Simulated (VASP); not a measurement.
The system is SnS.

```
Sn S
1.0
     0.00000    2.90357    2.90357
     2.90357    0.00000    2.90357
     2.90357    2.90357    0.00000
Sn S
1 1
Direct
  0.00000 0.00000 0.00000
  0.50000 0.50000 0.50000
```

The cell was built by a generator and needn't be a form met in nature.

Base run:

* Program: VASP 6.6.1
* Functional: PBEsol
* Potentials or basis: VASP PAW PBE potentials, release 64 (Sn_d, S)
* Cutoff: 520 eV
* k mesh: 6 × 6 × 6
* Occupations: gaussian, width 0.01 eV
* Spin: no spin polarisation

Its results: band gap on the k mesh 0.69 eV, direct; pressure -2.4 GPa.

**Question.** The run is repeated on the same cell with these changes: functional from PBEsol to HSE06; k mesh from 6 × 6 × 6 to 4 × 4 × 4. What comes out?

**Answer.** Band gap on the k mesh 0.51 eV, direct; pressure -1.9 GPa.

Several settings changed at once, so the effect can't be laid on one alone.

Caveats: some runs use coarse meshes; the PAW data sets were made with another functional, which shifts forces and pressure a little; spin-orbit coupling is left out, which moves the levels of the heavy elements.

A k mesh can miss the band edges.

Wall times with 2 atoms in the input: PBEsol single point, 17 s; HSE06 single point, 6.5 min. They ran on one MPI rank of Intel Xeon Platinum 8259CL (Skylake/Cascade Lake). Launch command: `mpirun -np 1 vasp_std > vasp.out`. Each time covers all that its run computed. The hosts were shared with other jobs, which can slow a run.
